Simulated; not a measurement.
Structure search for GeMo₂

Level of theory: DFT PBE, scalar-relativistic, plane waves, PAW. Settings: cutoff 420 eV, Γ-centred meshes spaced at most about 0.3 Å⁻¹, and about 0.25 Å⁻¹ or finer for metals (2π included), Gaussian smearing. Spin is collinear in cells that carry moments; the others ran without spin or lost their moments.

Energies over the elements count from the elements' standard structures at the same level, with no fitted energy shifts.

All energies are static (0 K, no zero-point motion). Larger cells and other orderings weren't all tried, so the list isn't exhaustive. Another magnetic order may lie lower.

Invented guesses were relaxed alike, and ends that match in structure, energy and magnetic state were merged. ΔE counts from the first row. Coordination counts Ge atoms around Mo (those within 1.25 times the shortest such distance or 1.15 times the sum of covalent radii, 1.27 where that leaves under three; the shortest distance is added where it exceeds 1.18 times the sum of covalent radii; a slash parts the counts of unlike sites). The ends were matched against large subsets of the Crystallography Open Database and the Materials Project, so a missing match doesn't prove that a structure is unreported.

```
#         reached from       type and space group  atoms  Å³/atom       coordination  ΔE (meV/atom)  gap on mesh (eV)           moments  in databases
1  Zr2Fe type (I4/mcm)           I4/mcm (No. 140)      6     15.5               Mo 4              0              0.00              none      no match
2   GdB2 type (P6/mmm)           P6/mmm (No. 191)      3     16.1               Mo 6            482              0.00              none      no match
3          random cell  fluorite, Fm-3m (No. 225)      3     17.5               Mo 4            569              0.00  parallel, 0.2 μB      no match
4          random cell           P4/mmm (No. 123)      3     21.0  Mo 2/8 from 3.5 Å           1070              0.00              none      no match
```

The lowest: Space group I4/mcm (No. 140), tetragonal, a = 6.061 Å, c = 5.076 Å. Ge is surrounded by 2 Ge at 2.54 Å and 8 Mo at 2.64 Å; Mo has 1 Mo at 2.54 Å, 4 Ge at 2.64 Å, 6 Mo at 3.08–3.11 Å and 4 Mo at 3.27 Å. Its energy over the elements is +0.04 eV/atom. A positive value: parting into the elements would lower its energy. An observed structure of this formula, if there is one, may be missing.

```cif
data_structure
_symmetry_space_group_name_H-M 'I4/mcm'
_symmetry_Int_Tables_number 140
_cell_length_a 6.0609
_cell_length_b 6.0609
_cell_length_c 5.0763
_cell_angle_alpha 90.000
_cell_angle_beta 90.000
_cell_angle_gamma 90.000
_cell_volume 186.48
loop_
_atom_site_label
_atom_site_type_symbol
_atom_site_symmetry_multiplicity
_atom_site_Wyckoff_symbol
_atom_site_fract_x
_atom_site_fract_y
_atom_site_fract_z
_atom_site_occupancy
Ge1 Ge 4 a 0.00000 0.00000 0.25000 1
Mo1 Mo 8 h 0.14808 0.64808 0.00000 1
```

The second: Space group P6/mmm (No. 191), hexagonal, a = 4.568 Å, c = 2.668 Å. Ge is surrounded by 2 Ge at 2.67 Å and 12 Mo at 2.96 Å; Mo has 5 Mo at 2.64–2.67 Å and 6 Ge at 2.96 Å. Counting Ge atoms around Mo, the first has Mo 4 and the second has Mo 6. The first holds Ge–Ge chains (shortest 2.54 Å); in the second the shortest Ge–Ge distance is 2.67 Å, near bonding range too. Cells relaxed within their symmetry can be saddle points.

```
Ge Mo
1.0
     4.56768    0.00000    0.00000
    -2.28384    3.95573    0.00000
     0.00000    0.00000    2.66841
Ge Mo
1 2
Direct
  0.00000 0.00000 0.00000
  0.33333 0.66667 0.50000
  0.66667 0.33333 0.50000
```

Some candidate types were left out of the draw beforehand, so a known form may be missing.
